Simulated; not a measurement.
One element of this relaxed crystal is hidden as X:

```
cell (Å)
  2.290 -2.278 0.304
  2.290 2.278 0.304
  -0.748 0.000 5.473
  Ag 0.0000 0.5000 0.0000
  Ag 0.5000 0.0000 0.5000
  X 0.9990 0.0010 0.2500
  X 0.0010 0.9990 0.7500
```

All-electron LAPW under r²SCAN, scalar-relativistic and without spin polarisation, finds it within 0.11 GPa of zero pressure, with a formation energy of -0.16 eV/atom from the elements, no gap. The structure needn't be the ground state.

Which element is X?

O, which makes the crystal AgO. This is the case that was computed; others weren't tested.

Timing: of two timed runs behind this, the shorter needed 21 s of wall time and the longer 2.8 min, on one thread of Intel Xeon Platinum 8375C (Ice Lake). Shared hosts; development build.
